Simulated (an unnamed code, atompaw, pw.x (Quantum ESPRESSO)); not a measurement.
**boron (B): does the PAW (atompaw) potential hold in the solid?**

```
Element                 : boron
Generator               : atompaw 4.2.0.5
Type                    : PAW
Functional              : PBE
Relativity              : scalar-relativistic
Frozen core             : [He]
Valence charge          : 3
Reference configuration : 2s1.75 2p1.25
Partial waves           : 2s (bound): rc 3.00 bohr; 2s channel at 0.15 Ry: rc 3.00 bohr; 2p (bound): rc 3.00 bohr; 2p channel at 0.15 Ry: rc 3.00 bohr
Local potential         : vpsmatchnc scheme with l = 2 at 0 Ry, radius 2.75 bohr
Core correction         : smooth core density matched at 2.30 bohr
Augmentation charge     : gaussian compensation charge, radius 2.70 bohr; PAW radius 3.00 bohr; waves and projectors: custom rrkj gramschmidtortho
```

Atomic tests: cutoffs needed: 6 Ry and 8 Ry (the cutoffs (Ry, on a coarse ladder) from which the occupation-weighted sum of valence levels, in a spherical-Bessel basis at the reference potential, stays within 10 and 1 mRy of its value at 400 Ry); ghost test: no extra level below or beside the all-electron valence levels (s, p, d, f tested) (spherical-Bessel basis up to 400 Ry, 20 bohr box); lowest eigenvalue of the overlap operator: 0.08 (s channel).

Crystal test: fcc B in pw.x 7.5, no spin, 18³ k-points, Fermi–Dirac smearing 0.01 Ry, cutoffs 40/400 Ry. The reference is all-electron LAPW (unnamed code) with the same functional, mesh and smearing; V0 and B0 come from Birch–Murnaghan fits to the pressures at five volumes. Errors are pseudo minus all-electron; Δ is the rms difference of the E(V) curves that follow from these fits, minima aligned, over ±6 % about the mean V0. Mesh and smearing are coarse, so the numbers serve the comparison and aren't converged zero-temperature values; the lattice is a test structure that the element need not adopt.

```tsv
V (Å³/atom)	P all-electron (GPa)	P pseudo (GPa)
5.603	14.83	129.79
5.751	6.76	114.27
5.898	-0.40	99.71
6.045	-6.74	86.13
6.193	-12.37	73.49
```

All-electron: a0 = 2.867 Å (V0 = 5.89 Å³/atom), B0 = 270.8 GPa.

Pseudopotential: converged, but broken (pressure over 100 GPa off). The pressure does not cross zero within the volumes sampled, so no fit is given. The largest radius (3.00 bohr) exceeds half the bond length (1.92 bohr), so the spheres overlap, which is one possible source of error among others. A pressure error of this size marks a broken potential; the numbers have no physical meaning.

Task: At the middle volume, how do free energy and pressure move when the wave cutoff is lowered (ecutrho held at 400 Ry)?

Result:

```json
{"cutoff (Ry)": "18", "shift of F (meV/atom)": "+11.2", "shift of P (GPa)": "-0.55"}
{"cutoff (Ry)": "24", "shift of F (meV/atom)": "+0.7", "shift of P (GPa)": "-0.12"}
{"cutoff (Ry)": "32", "shift of F (meV/atom)": "+0.2", "shift of P (GPa)": "-0.03"}
```

The run at the middle volume (195 k-points, 6 iterations) took about 1.9 s on one core of a shared host (AMD EPYC 9R45 96-Core Processor, 96 threads, 376 GiB, load 38).
